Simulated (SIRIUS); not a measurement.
# TiP (P1) in SIRIUS: single point with PBE

Aim: the single point of TiP with PBE.

All numbers are computed with SIRIUS 7.10.0; they aren't measurements. Logs are shortened: lines on timing, memory, paths and dates and some standing lists are left out, and cuts for length are marked. The log counts tension as positive stress, the text compression.

### 1 The cell of the first run

The typed cell holds 2 atoms: a = 3.925 Å, b = 3.925 Å, c = 3.925 Å, α = 60.00°, β = 60.00°, γ = 60.00°.

The cell was built by a generator and needn't be a form met in nature.

### 2 Single point, PBE (atoms moved at random, drawn with an rms of 0.05 Å)

The input, sirius.json:

```json
{
  "control": {
    "processing_unit": "cpu",
    "verbosity": 2,
    "num_bands_to_print": 16,
    "print_forces": true,
    "print_stress": true
  },
  "parameters": {
    "electronic_structure_method": "pseudopotential",
    "xc_functionals": ["XC_GGA_X_PBE", "XC_GGA_C_PBE"],
    "gk_cutoff": 9.2,
    "pw_cutoff": 18.4,
    "ngridk": [8, 8, 8],
    "shiftk": [0, 0, 0],
    "smearing": "fermi_dirac",
    "smearing_width": 0.0018374661,
    "num_bands": 16,
    "num_mag_dims": 0,
    "num_dft_iter": 100,
    "energy_tol": 1e-08,
    "density_tol": 1e-06
  },
  "iterative_solver": {
    "type": "davidson",
    "min_tolerance": 1e-09,
    "tolerance_scale": [0.1, 0.25]
  },
  "mixer": {
    "type": "anderson",
    "beta": 0.7,
    "max_history": 8
  },
  "settings": {
    "tol_ne": 1e-10,
    "pseudo_grid_cutoff": 6.5
  },
  "unit_cell": {
    "lattice_vectors": [
      [0.0, 5.244556913674, 5.244556913674],
      [5.244556913674, 0.0, 5.244556913674],
      [5.244556913674, 5.244556913674, 0.0]
    ],
    "atom_coordinate_units": "lattice",
    "atom_types": ["Ti", "P"],
    "atom_files": {
      "P": "P.json",
      "Ti": "Ti.json"
    },
    "atoms": {
      "Ti": [
        [0.507655, 0.513753, 0.493557]
      ],
      "P": [
        [0.245122, 0.245743, 0.26467]
      ]
    }
  }
}
```

Potentials or basis: PseudoDojo 0.4.1 PBE standard (scalar relativistic).

The run is started by

```console
$ upf_to_json P.upf
$ upf_to_json Ti.upf
$ OMP_NUM_THREADS=1 sirius.scf --input=sirius.json --output=out.json --task=0
```

Output:

```text
[info] SIRIUS version : 7.10.0
[info] number of MPI ranks           : 1
[info] MPI grid                      : 1 1
[info] maximum number of OMP threads : 1
[fft] FFT context for density and potential
[fft] =====================================
[fft]   comm size                             : 1
[fft]   plane wave cutoff                     : 18.4
[fft]   grid size                             : 48 48 48   total : 110592
[fft]   grid limits                           : -23 24   -23 24   -23 24
[fft]   number of G-vectors within the cutoff : 15198
[fft]   local number of G-vectors             : 15198
[fft]   number of G-shells                    : 825
[fft] FFT context for coarse grid
[fft] =====================================
[fft]   comm size                             : 1
[fft]   plane wave cutoff                     : 18.4
[fft]   grid size                             : 48 48 48   total : 110592
[fft]   grid limits                           : -23 24   -23 24   -23 24
[fft]   number of G-vectors within the cutoff : 15198
[fft]   local number of G-vectors             : 15198
[fft]   number of G-shells                    : 825
[unit cell] lattice vectors
[unit cell]   a1 :       0.0000000000      5.2445569137      5.2445569137
[unit cell]   a2 :       5.2445569137      0.0000000000      5.2445569137
[unit cell]   a3 :       5.2445569137      5.2445569137      0.0000000000
[unit cell] reciprocal lattice vectors
[unit cell]   b1 :      -0.5990196513      0.5990196513      0.5990196513
[unit cell]   b2 :       0.5990196513     -0.5990196513      0.5990196513
[unit cell]   b3 :       0.5990196513      0.5990196513     -0.5990196513
[unit cell] unit cell volume :       288.50703253 [a.u.^3]
[unit cell] 1/sqrt(omega)    :         0.05887376
[unit cell] MT volume        :         0.00000000 ( 0.00%)
[unit cell] IT volume        :       288.50703253 (100.00%)
[unit cell] number of atom types : 2
[unit cell] type id : 0 symbol : Ti mt_radius :  15.850000 num_atoms : 1
[unit cell] type id : 1 symbol :  P mt_radius :  12.970000 num_atoms : 1
[unit cell] total number of atoms : 2
[unit cell] number of symmetry classes : 2
[unit cell] number of PAW atoms : 0
[unit cell] atom id  type id  class id             position                      vector_field
[unit cell] ------------------------------------------------------------------------------------------
[unit cell]      0        0        0      0.50765   0.51375   0.49356      0.00000   0.00000   0.00000
[unit cell]      1        1        1      0.24512   0.24574   0.26467      0.00000   0.00000   0.00000
[unit cell] atom id         position (Cartesian, a.u.)
[unit cell] ---------------------------------------------
[unit cell]      0       5.282895    5.250913    5.356832
[unit cell]      1       2.676890    2.673633    2.574369
[unit cell] class id : 0 atom id : 0
[unit cell] class id : 1 atom id : 1
[unit cell] minimum bond length:     4.434663
[unit cell] total number of pseudo wave-functions: 14
[sym] space group number   : 1
[sym] international symbol : P1
[sym] Hall symbol          : P 1
[sym] space group transformation matrix :
[sym]  -1.0000 -1.0000 -1.0000
[sym]   1.0000  0.0000  0.0000
[sym]   0.0000  0.0000  1.0000
[sym] space group origin shift :
[sym]   0.0000  0.0000  0.0000
[sym] number of space group operations  : 1
[sym] number of magnetic group operations : 1
[sym] metric tensor error: 0.0000e+00
[sym] rotation matrix error: 3.3307e-16
[sym] symmetry operations
[... list of symmetry operations ...]
[atom type] label          : Ti
[atom type] --------------------------------------------------------------------------------
[... 273 lines left out ...]
[find] iteration : 10, RMS : 5.093205450839e-08, energy difference : -1.873632982097e-08
[find] Hartree energy of density residual : 2.424351548983e-13
[find] bands are converged : false
[find] iterative solver converged : true
[find] +------------------------------+
[find] | SCF iteration  11 out of 100|
[find] +------------------------------+
[diagonalize] iterative solver tolerance (occupied, empty): 1e-09 1e-09
[diagonalize] average number of iterations: 2.95385
[diagonalize] Lowest band energies
[diagonalize] ik:    0   -1.816866   -0.944681   -0.944410   -0.944024   -0.113151    0.191628    0.194578    0.199231    0.311626    0.312009    0.423801    0.460777    0.473403    0.479124    0.566196    0.568869
[diagonalize] ik:    1   -1.816852   -0.944725   -0.944525   -0.944145   -0.107941    0.183533    0.196235    0.201001    0.309865    0.310021    0.423294    0.455157    0.459892    0.472529    0.565957    0.579492
[diagonalize] ik:    2   -1.816818   -0.945019   -0.944741   -0.944312   -0.094362    0.164055    0.202523    0.204696    0.308315    0.309584    0.381366    0.439412    0.440174    0.486163    0.570362    0.591180
[diagonalize] ik:    3   -1.816785   -0.945498   -0.944830   -0.944417   -0.078948    0.146605    0.206974    0.208034    0.313159    0.316621    0.339399    0.411416    0.417135    0.490369    0.592154    0.601010
[diagonalize] ik:    4   -1.816771   -0.945705   -0.944863   -0.944456   -0.071845    0.139586    0.207444    0.209907    0.317779    0.322590    0.324690    0.396697    0.404256    0.487682    0.591140    0.602858
[diagonalize] ...
[diagonalize] ik:  255   -1.816741   -0.945831   -0.944957   -0.944802   -0.058662    0.135244    0.223678    0.224417    0.271265    0.332845    0.335690    0.346718    0.347836    0.508466    0.543518    0.714028
[diagonalize] ik:  256   -1.816746   -0.945758   -0.944983   -0.944757   -0.061076    0.140942    0.212588    0.220948    0.274316    0.326004    0.332198    0.360097    0.365941    0.511694    0.555666    0.684455
[diagonalize] ik:  257   -1.816757   -0.945711   -0.944975   -0.944584   -0.066371    0.149878    0.194891    0.213376    0.290574    0.322560    0.330120    0.381989    0.387480    0.516125    0.581681    0.637797
[diagonalize] ik:  258   -1.816768   -0.945831   -0.944855   -0.944357   -0.071041    0.144622    0.198062    0.206640    0.311364    0.321647    0.330320    0.398697    0.404049    0.501645    0.581730    0.607376
[diagonalize] ik:  259   -1.816773   -0.945905   -0.944795   -0.944247   -0.072823    0.139381    0.203118    0.205122    0.319353    0.323266    0.330781    0.405027    0.412278    0.484593    0.590510    0.602336
[find] Charges and magnetic moments
[find] --------------------------------------------------------------------------------
[find] total charge          : 17.000000
[find] Energy
[find] --------------------------------------------------------------------------------
[find] valence_eval_sum               :      -8.04102634
[find] <rho|V^{XC}>                   :     -11.95677354
[find] <rho|E^{XC}>                   :     -10.76811457
[find] <mag|B^{XC}>                   :       0.00000000
[find] <rho|V^{H}>                    :      35.90739390
[find] one-electron contribution      :     -31.99164670 (Ha),     -63.98329339 (Ry)
[find] hartree contribution           :      17.95369695
[find] xc contribution                :     -10.76811457
[find] ewald contribution             :     -41.51079241
[find] PAW contribution               :       0.00000000
[find] smearing (-TS)                 :      -0.00057586
[find] SCF correction                 :       0.00000954
[find] Total energy                   :     -66.31684719 (Ha),    -132.63369439 (Ry)
[find] Free energy (E-TS)             :     -66.31742305 (Ha),    -132.63484611 (Ry)
[find] band gap (eV)                  :       0.00000000
[find] Efermi                         :       0.29456325
[find] iteration : 11, RMS : 1.135022137736e-07, energy difference : -8.942890872277e-11
[find] Hartree energy of density residual : 2.656014999687e-12
[find] bands are converged : true
[find] iterative solver converged : true
[find] converged after 12 SCF iterations!
[find] Charges and magnetic moments
[find] --------------------------------------------------------------------------------
[find] total charge          : 17.000000
[find] Energy
[find] --------------------------------------------------------------------------------
[find] valence_eval_sum               :      -8.04102634
[find] <rho|V^{XC}>                   :     -11.95677354
[find] <rho|E^{XC}>                   :     -10.76811457
[find] <mag|B^{XC}>                   :       0.00000000
[find] <rho|V^{H}>                    :      35.90739390
[find] one-electron contribution      :     -31.99164670 (Ha),     -63.98329339 (Ry)
[find] hartree contribution           :      17.95369695
[find] xc contribution                :     -10.76811457
[find] ewald contribution             :     -41.51079241
[find] PAW contribution               :       0.00000000
[find] smearing (-TS)                 :      -0.00057586
[find] SCF correction                 :       0.00000954
[find] Total energy                   :     -66.31684719 (Ha),    -132.63369439 (Ry)
[find] Free energy (E-TS)             :     -66.31742305 (Ha),    -132.63484611 (Ry)
[find] band gap (eV)                  :       0.00000000
[find] Efermi                         :       0.29456325
[ground_state] === stress tensor components [kbar] ===
[ground_state] === stress_kin ===
[ground_state] -17673.591398   75.631875  -21.067035
[ground_state]    75.631875-17672.914030   -5.366768
[ground_state]   -21.067035   -5.366768-17660.126042
[ground_state] === stress_har ===
[ground_state] -6112.473951  377.506972 -105.394078
[ground_state]   377.506972-6110.676941  -36.138080
[ground_state]  -105.394078  -36.138080-6085.447237
[ground_state] === stress_ewald ===
[ground_state] 14085.536459  894.141807 -247.833110
[ground_state]   894.14180714090.419653  -81.855418
[ground_state]  -247.833110  -81.85541814155.404302
[ground_state] === stress_vloc ===
[ground_state]  9355.423386-1287.487390  357.995668
[ground_state] -1287.487390 9348.549760  119.595831
[ground_state]   357.995668  119.595831 9253.829596
[ground_state] === stress_xc ===
[ground_state]  1341.620265    2.867324   -0.796637
[ground_state]     2.867324 1341.639511   -0.250644
[ground_state]    -0.796637   -0.250644 1341.919805
[ground_state] === stress_core ===
[ground_state]  1952.048677   -0.632946    0.175459
[ground_state]    -0.632946 1952.042894    0.055589
[ground_state]     0.175459    0.055589 1951.958114
[ground_state] === stress_nonloc ===
[ground_state] -2952.967802  -25.360344    6.984214
[ground_state]   -25.360344-2953.194711    1.473361
[ground_state]     6.984214    1.473361-2957.685066
[ground_state] === stress_us_nl ===
[ground_state] -2952.967802  -25.360344    6.984214
[ground_state]   -25.360344-2953.194711    1.473361
[ground_state]     6.984214    1.473361-2957.685066
[ground_state] === stress_total ===
[ground_state]    -4.404365   36.667297   -9.935521
[ground_state]    36.667297   -4.133863   -2.486129
[ground_state]    -9.935521   -2.486129   -0.146528
[ground_state] ==== total Forces in Ha/bohr =====
[ground_state] atom:    0, force:       0.0005607      0.0039393     -0.0151326
[ground_state] atom:    1, force:      -0.0005611     -0.0039394      0.0151323
[ground_state] ==== ultrasoft contribution from Qij =====
[ground_state] atom:    0, force:       0.0000000      0.0000000      0.0000000
[ground_state] atom:    1, force:       0.0000000      0.0000000      0.0000000
[ground_state] ==== non-local contribution from Beta-projector =====
[ground_state] atom:    0, force:      -0.0001217     -0.0035853      0.0141778
[ground_state] atom:    1, force:      -0.0010257     -0.0069173      0.0263400
[ground_state] ==== contribution from local potential =====
[ground_state] atom:    0, force:      -0.0026584     -0.0281746      0.1090670
[ground_state] atom:    1, force:       0.0037516      0.0382414     -0.1479084
[ground_state] ==== contribution from core density =====
[ground_state] atom:    0, force:       0.0000155      0.0001589     -0.0006197
[ground_state] atom:    1, force:       0.0000385      0.0002771     -0.0010572
[ground_state] ==== Ewald forces from ions =====
[ground_state] atom:    0, force:       0.0033255      0.0355405     -0.1377578
[ground_state] atom:    1, force:      -0.0033255     -0.0355405      0.1377578
[~DFT_ground_state] local op. applied: 124731
[~DFT_ground_state] evp. work count: 32492.7
[~DFT_ground_state] number of iterative solver steps: 11802
```

Wall time 6.6 min (1 thread of Arm Neoverse V1, shared host); peak memory 1.9 GiB.

Results:

* Free energy: -1804.5890 eV
* Pressure: 0.3 GPa
* Largest force: 0.805 eV/Å
* Band gap on the k mesh: none (metal or under the smearing width)

Forces on the atoms (eV/Å):
```
Ti   0.029  0.203 -0.778
P   -0.029 -0.203  0.778
```
